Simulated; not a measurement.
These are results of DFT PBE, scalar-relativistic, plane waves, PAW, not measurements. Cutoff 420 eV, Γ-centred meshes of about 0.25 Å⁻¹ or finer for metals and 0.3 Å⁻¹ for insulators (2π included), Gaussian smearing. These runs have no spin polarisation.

A search over trial structures of Re₂Cl₃ gave this relaxed cell.

```yaml
crystal:
  lattice:
    - [4.76577, 0.00000, 0.00000]
    - [-2.38288, 4.12728, 0.00000]
    - [0.00000, 0.00000, 4.65587]
  atoms:
    - { symbol: Re, position: [0.33333, 0.66667, 0.00000] }
    - { symbol: Re, position: [0.66667, 0.33333, 0.00000] }
    - { symbol: Cl, position: [0.00000, 0.00000, 0.00000] }
    - { symbol: Cl, position: [0.33333, 0.66667, 0.50000] }
    - { symbol: Cl, position: [0.66667, 0.33333, 0.50000] }
```

Q: Is this structure dynamically stable?

A: As far as tested, yes. The phonons on a 2×2×2 q mesh of the computed 5-atom cell show no imaginary mode. (Phonon run: 6×6×8 k mesh, Gaussian smearing of 0.10 eV.) After random moves of the atoms it relaxes back. The optical modes at Γ run from 42 to 310 cm⁻¹, and the highest mode on the mesh lies at 401 cm⁻¹. Around Re lie 2 Cl at 2.33 Å, 3 Cl at 2.75 Å and 3 Re at 2.75 Å; Cl on a site of symmetry 6/mmm is surrounded by 6 Re at 2.75 Å; around Cl on a site of symmetry -6m2 lie 2 Re at 2.33 Å and 3 Cl at 2.75 Å. The phonon run warned that its eigensolver hadn't fully converged.

These runs have no spin–orbit coupling, which can matter for Re. An odd number of electrons in the primitive cell allows no gap without spin; a larger cell or a magnetic state could open one. Phonons of metals hang on the k mesh and the smearing.

Wall time of the runs, where recorded: PBE cell relaxation (5 atoms), 39 s on one thread; PBE phonon run, 5.5 min on 3 threads. They ran on Intel Xeon at 2.5 GHz (Skylake/Cascade Lake). Launch command of the longer: `dft run input.yaml --threads 3 --pin off --max-ram 7680MiB --backend cpu --events-out ev --progress --plain --runs-dir out`. The times give a sense of scale, and aren't a controlled comparison. The hosts were shared, so the times are rough. The program was a development build.
